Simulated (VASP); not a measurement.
# GaN in VASP: single point with r2SCAN+rVV10

Aim: the single point of GaN with r2SCAN+rVV10.

Program: VASP 6.6.1. These are calculated values, not measurements. Logs are shortened: lines on timing, memory, paths and dates and some standing lists are left out, and cuts for length are marked.

## 1. The slab as given

The cell holds a slab with vacuum, 2 atoms: a = 3.238 Å, b = 3.238 Å, c = 21.560 Å, α = 90.00°, β = 90.00°, γ = 120.00°.

The cell was built by a generator and needn't be a form met in nature.

## 2. Single point, r2SCAN+rVV10

Input file POSCAR:

```
GaN
1.0
    3.2384901340      0.0000000000      0.0000000000
   -1.6192450670      2.8046147259      0.0000000000
    0.0000000000      0.0000000000     21.5600000000
Ga N
1 1
Direct
    0.3333333333      0.6666666667      0.6658275719
    0.6666666667      0.3333333333      0.6663249924
```

Input file INCAR.step1:

```
SYSTEM = GaN
PREC = Accurate
ENCUT = 520
ISMEAR = 0
SIGMA = 0.04
LREAL = .FALSE.
LASPH = .TRUE.
NELM = 100
LDIPOL = .TRUE.
IDIPOL = 3
DIPOL = 0.5 0.5 0.666
NBANDS = 16
GGA = PE
ALGO = Normal
EDIFF = 1E-4
LWAVE = .TRUE.
LCHARG = .FALSE.
```

Input file INCAR.step2:

```
SYSTEM = GaN
PREC = Accurate
ENCUT = 520
EDIFF = 1E-6
ISMEAR = 0
SIGMA = 0.04
LREAL = .FALSE.
LASPH = .TRUE.
NELM = 100
ALGO = Normal
ISIF = 2
LWAVE = .FALSE.
LCHARG = .TRUE.
LDIPOL = .TRUE.
IDIPOL = 3
DIPOL = 0.5 0.5 0.666
METAGGA = R2SCAN
LMIXTAU = .TRUE.
LUSE_VDW = .TRUE.
IVDW_NL = 2
BPARAM = 11.95
CPARAM = 0.0093
LELF = .TRUE.
LVHAR = .TRUE.
LVACPOTAV = .TRUE.
NBANDS = 16
ISTART = 1
```

Input file KPOINTS:

```
regular mesh
0
G
  12 12 1
  0 0 0
```

Potentials or basis: VASP PAW PBE potentials, release 64 (Ga_d, N).

Run with:

```
cat potpaw_PBE.64/Ga_d/POTCAR potpaw_PBE.64/N/POTCAR > POTCAR
cp INCAR.step1 INCAR
mpirun -np 1 vasp_std > vasp.out
cp INCAR.step2 INCAR
mpirun -np 1 vasp_std > vasp.out
```

OUTCAR:

```text
SYSTEM = GaN
   PREC = Accurate
   ENCUT = 520
   EDIFF = 1E-6
   ISMEAR = 0
   LREAL = .FALSE.
   LASPH = .TRUE.
   NELM = 100
   ISIF = 2
   METAGGA = R2SCAN
   IVDW_NL = 2
   BPARAM = 11.95
   ISTART = 1

 ion  position               nearest neighbor table
   1  0.333  0.667  0.666-   2 1.87   2 1.87   2 1.87
   2  0.667  0.333  0.666-   1 1.87   1 1.87   1 1.87

  LATTYP: Found a hexagonal cell.
 ALAT       =     3.2384901340
 C/A-ratio  =     6.6574234004

  Lattice vectors:

 A1 = (   3.2384901340,   0.0000000000,   0.0000000000)
 A2 = (  -1.6192450670,   2.8046147259,   0.0000000000)
 A3 = (   0.0000000000,   0.0000000000,  21.5600000000)

Analysis of symmetry for initial positions (statically):
=====================================================================
 Subroutine PRICEL returns:
 Original cell was already a primitive cell.

 Routine SETGRP: Setting up the symmetry group for a
 hexagonal supercell.

 Subroutine GETGRP returns: Found  6 space group operations
 (whereof  6 operations were pure point group operations)
 out of a pool of 24 trial point group operations.

The static configuration has the point symmetry C_3v.

Analysis of symmetry for dynamics (positions and initial velocities):
=====================================================================
 Subroutine PRICEL returns:
 Original cell was already a primitive cell.

 Routine SETGRP: Setting up the symmetry group for a
 hexagonal supercell.

 Subroutine GETGRP returns: Found  6 space group operations
 (whereof  6 operations were pure point group operations)
 out of a pool of 24 trial point group operations.

The dynamic configuration has the point symmetry C_3v.

 Subroutine INISYM returns: Found  6 space group operations
 (whereof  6 operations are pure point group operations),
 and found     1 'primitive' translations

----------------------------------------------------------------------------------------

                                     Primitive cell

  volume of cell :     195.8234

  direct lattice vectors                    reciprocal lattice vectors
     3.238490134  0.000000000  0.000000000     0.308785872  0.178277606  0.000000000
    -1.619245067  2.804614726  0.000000000     0.000000000  0.356555213  0.000000000
     0.000000000  0.000000000 21.560000000     0.000000000  0.000000000  0.046382189

  length of vectors
     3.238490134  3.238490134 21.560000000     0.356555213  0.356555213  0.046382189

  position of ions in fractional coordinates (direct lattice)
     0.333333333  0.666666667  0.665827572
     0.666666667  0.333333333  0.666324992

  ion indices of the primitive-cell ions
   primitive index   ion index
                 1           1
                 2           2

----------------------------------------------------------------------------------------

 KPOINTS: regular mesh

Automatic generation of k-mesh.
 Grid dimensions read from file:
 generate k-points for:   12   12    1

 Generating k-lattice:

  Cartesian coordinates                     Fractional coordinates (reciprocal lattice)
     0.025732156  0.014856467  0.000000000     0.083333333  0.000000000  0.000000000
     0.000000000  0.029712934  0.000000000     0.000000000  0.083333333  0.000000000
     0.000000000  0.000000000  0.046382189     0.000000000  0.000000000  1.000000000

  Length of vectors
     0.029712934  0.029712934  0.046382189

  Shift w.r.t. Gamma in fractional coordinates (k-lattice)
     0.000000000  0.000000000  0.000000000

 Subroutine IBZKPT returns following result:
 ===========================================

 Found     19 irreducible k-points:

 Following reciprocal coordinates:
            Coordinates               Weight
  0.000000  0.000000  0.000000      1.000000
  0.083333 -0.000000  0.000000      6.000000
  0.166667  0.000000  0.000000      6.000000
  0.250000 -0.000000  0.000000      6.000000
  0.333333 -0.000000  0.000000      6.000000
  0.416667 -0.000000  0.000000      6.000000
[... 11 lines left out ...]
  0.333333  0.250000  0.000000     12.000000
  0.333333  0.333333  0.000000      2.000000
   k-points           NKPTS =     19   k-points in BZ     NKDIM =     19   number of bands    NBANDS=     16
   number of dos      NEDOS =    301   number of ions     NIONS =      2
   total plane-waves  NPLWV =  92160
   dimension x,y,z NGX =    24 NGY =   24 NGZ =  160
   dimension x,y,z NGXF=    48 NGYF=   48 NGZF=  320
   ions per type =               1   1
   NGX,Y,Z   is equivalent  to a cutoff of  12.32, 12.32, 12.34 a.u.
   NGXF,Y,Z  is equivalent  to a cutoff of  24.64, 24.64, 24.67 a.u.
 SYSTEM =  GaN
   PREC   = accura    normal or accurate (medium, high low for compatibility)
   ISTART =      1    job   : 0-new  1-cont  2-samecut
   ICHARG =      0    charge: 1-file 2-atom 10-const
   ISPIN  =      1    spin polarized calculation?
   LNONCOLLINEAR =      F non collinear calculations
   LSORBIT =      F    spin-orbit coupling
   LASPH  =      T    aspherical Exc in radial PAW
   ENCUT  =  520.0 eV  38.22 Ry    6.18 a.u.   6.02  6.02 40.09*2*pi/ulx,y,z
   NELM   =    100;   NELMIN=  2; NELMDL=  0     # of ELM steps
   EDIFF  = 0.1E-05   stopping-criterion for ELM
   LREAL  =      F    real-space projection
   EDIFFG = 0.1E-04   stopping-criterion for IOM
   NSW    =      0    number of steps for IOM
   IBRION =     -1    ionic relax: 0-MD 1-quasi-New 2-CG
   NFREE  =      0    steps in history (QN), initial steepest desc. (CG)
   ISIF   =      2    stress and relaxation
   ISYM   =      2    0-nonsym 1-usesym 2-fastsym
   POTIM  = 0.5000    time-step for ionic-motion
   TEBEG  =    0.0;   TEEND  =   0.0 temperature during run
   PSTRESS=    0.0 pullay stress
   NELECT =      18.0000    total number of electrons
   NUPDOWN=      -1.0000    fix difference up-down
   EMIN   =  10.00;   EMAX   =-10.00  energy-range for DOS
   EFERMI =   0.00;   METHOD = LEGACY
   ISMEAR =     0;   SIGMA  =   0.04  broadening in eV -4-tet -1-fermi 0-gaus
   EFERMI_NEDOS =   21; number of points for ismear=-14 and -15
   IALGO  =     38    algorithm
   IMIX   =      4    mixing-type and parameters
     AMIX     =   0.40;   BMIX     =  1.00
     AMIX_MAG =   1.60;   BMIX_MAG =  1.00
  volume/ion in A,a.u.               =      97.91       660.74
  Fermi-wavevector in a.u.,A,eV,Ry     =   0.738829  1.396185  7.426996  0.545869
  Thomas-Fermi vector in A             =   1.832846
   LORBIT       =      0    0 simple, 1 ext, 2 COOP (PROOUT), +10 PAW based schemes
   METAGGA = R2SCAN    functional components
   LHFCALC =     F    Hartree Fock is set to
   AEXX    =    0.0000 exact exchange contribution
   IVDW_NL    =     2    kernel type
   BPARAM     =11.9500
   IVDW    =     0    specifies the selected vdW correction
   LEPSILON=     F    determine dielectric tensor
   LRPA    =     F    only Hartree local field effects (RPA)
 non-spin polarized calculation
 Gauss-broadening in eV      SIGMA  =   0.04
  energy-cutoff  :      520.00
  volume of cell :      195.82
 maximum number of plane-waves:      5352
   NGX = 13   NGY = 13   NGZ = 81

 number of electron      18.0000005 magnetization

 dipolmoment           0.000000      0.000000      0.003281 electrons x Angstroem

 Free energy of the ion-electron system (eV)
  ---------------------------------------------------
  ext. energy  EPLUGINS =         0.00000000
  ---------------------------------------------------
  free energy    TOTEN  =       -20.26680482 eV

  energy without entropy =      -20.26680482  energy(sigma->0) =      -20.26680482

 E-fermi :  -4.1906     XC(G=0):  -2.0301

 val. band max:       -4.3727605232   @ k =   0.3333   0.3333   0.0000
 cond. band min:      -1.9747748712   @ k =   0.0000   0.0000   0.0000
 fundamental gap:      2.3979856520
 Fermi energy:        -4.1906131417

 k-point     1 :       0.0000    0.0000    0.0000
  band No.  band energies     occupation
      1     -20.2100      2.00000
      2     -18.0915      2.00000
      3     -18.0914      2.00000
      4     -17.8562      2.00000
      5     -17.8562      2.00000
      6     -17.2494      2.00000
[... 8 lines left out ...]
     15       3.0386      0.00000
     16       3.4527      0.00000

 k-point     2 :       0.0833   -0.0000    0.0000
  band No.  band energies     occupation
      1     -20.1579      2.00000
      2     -18.0949      2.00000
      3     -18.0725      2.00000
      4     -17.8644      2.00000
      5     -17.8574      2.00000
      6     -17.2132      2.00000
[... 8 lines left out ...]
     15       3.1904      0.00000
     16       3.5202      0.00000

 k-point     3 :       0.1667    0.0000    0.0000
  band No.  band energies     occupation
      1     -20.0190      2.00000
      2     -18.0982      2.00000
      3     -18.0200      2.00000
      4     -17.8864      2.00000
      5     -17.8606      2.00000
      6     -17.1005      2.00000
[... 8 lines left out ...]
     15       3.6174      0.00000
     16       3.7125      0.00000

 k-point     4 :       0.2500   -0.0000    0.0000
  band No.  band energies     occupation
      1     -19.8416      2.00000
      2     -18.0880      2.00000
      3     -17.9465      2.00000
      4     -17.9158      2.00000
      5     -17.8650      2.00000
      6     -16.9004      2.00000
[... 8 lines left out ...]
     15       4.0584      0.00000
     16       4.1572      0.00000
[... 229 lines left out ...]
 k-point    17 :       0.2500    0.2500    0.0000
  band No.  band energies     occupation
      1     -19.5386      2.00000
      2     -18.0769      2.00000
      3     -17.9552      2.00000
      4     -17.8913      2.00000
      5     -17.8101      2.00000
      6     -16.1524      2.00000
[... 8 lines left out ...]
     15       5.6373      0.00000
     16       5.6885      0.00000

 k-point    18 :       0.3333    0.2500    0.0000
  band No.  band energies     occupation
      1     -19.4914      2.00000
      2     -18.0703      2.00000
      3     -17.9591      2.00000
      4     -17.8990      2.00000
      5     -17.7968      2.00000
      6     -15.9328      2.00000
[... 8 lines left out ...]
     15       6.4361      0.00000
     16       6.6064      0.00000

 k-point    19 :       0.3333    0.3333    0.0000
  band No.  band energies     occupation
      1     -19.4723      2.00000
      2     -18.0732      2.00000
      3     -17.9571      2.00000
      4     -17.9053      2.00000
      5     -17.7953      2.00000
      6     -15.8421      2.00000
[... 8 lines left out ...]
     15       7.3138      0.00000
     16       7.5312      0.00000

------------------------ aborting loop because EDIFF is reached ----------------------------------------

  FORCE on cell =-STRESS in cart. coord.  units (eV):
  Direction    XX          YY          ZZ          XY          YZ          ZX
  --------------------------------------------------------------------------------------
  -------------------------------------------------------------------------------------
  Total       -1.8583467     -1.8583467     -0.0247264      0.0000000      0.0000000      0.0000000
  in kB      -15.2045221    -15.2045221     -0.2023054      0.0000000      0.0000000      0.0000000
  external PRESSURE =     -10.2037832 kB  Pullay stress =       0.0000000 kB

 VOLUME and BASIS-vectors are now :
 -----------------------------------------------------------------------------
  energy-cutoff  :      520.00
  volume of cell :      195.82
      direct lattice vectors                 reciprocal lattice vectors
     3.238490134  0.000000000  0.000000000     0.308785872  0.178277606  0.000000000
    -1.619245067  2.804614726  0.000000000     0.000000000  0.356555213  0.000000000
     0.000000000  0.000000000 21.560000000     0.000000000  0.000000000  0.046382189

 POSITION                                       TOTAL-FORCE (eV/Angst)
 -----------------------------------------------------------------------------------
     -0.00000      1.86974     14.35524        -0.000000      0.000000      0.043375
      1.61925      0.93487     14.36597         0.000000     -0.000000     -0.043375
 -----------------------------------------------------------------------------------
    total drift:                                0.000021     -0.000012     -0.007723

  FREE ENERGIE OF THE ION-ELECTRON SYSTEM (eV)
  ---------------------------------------------------
  free  energy   TOTEN  =       -20.2668048150 eV

  energy  without entropy=      -20.2668048150  energy(sigma->0) =      -20.26680482

 vacuum level on the upper side and lower side of the slab         1.227         1.162
```

Run time: 4.8 min. Hardware: 1 thread of Intel Xeon Platinum 8559C (Emerald Rapids), shared host; peak memory 0.67 GiB.

Results:

```yaml
Free_energy: -20.2668 eV
Largest_force: 0.043 eV/Å
Band_gap_on_the_k_mesh: 2.40 eV, indirect (least direct gap 2.69 eV)
Ionisation_potential_of_the_upper_face: 5.60 eV
```

Forces on the atoms (eV/Å):
```
Ga   0.000  0.000  0.043
N    0.000  0.000 -0.043
```

Levels at points of the mesh, in eV from the valence-band top:
| k point | band 7 | band 8 | band 9 | band 10 | band 11 | band 12 |
| --- | --- | --- | --- | --- | --- | --- |
| (0.00, 0.00, 0.00) | -2.56 | -0.29 | -0.29 | 2.40 | 5.28 | 5.56 |
| (0.50, 0.00, 0.00) | -6.06 | -2.07 | -0.34 | 5.16 | 5.58 | 8.72 |

Caveat: the PAW data sets were made with another functional, which shifts forces and pressure a little.
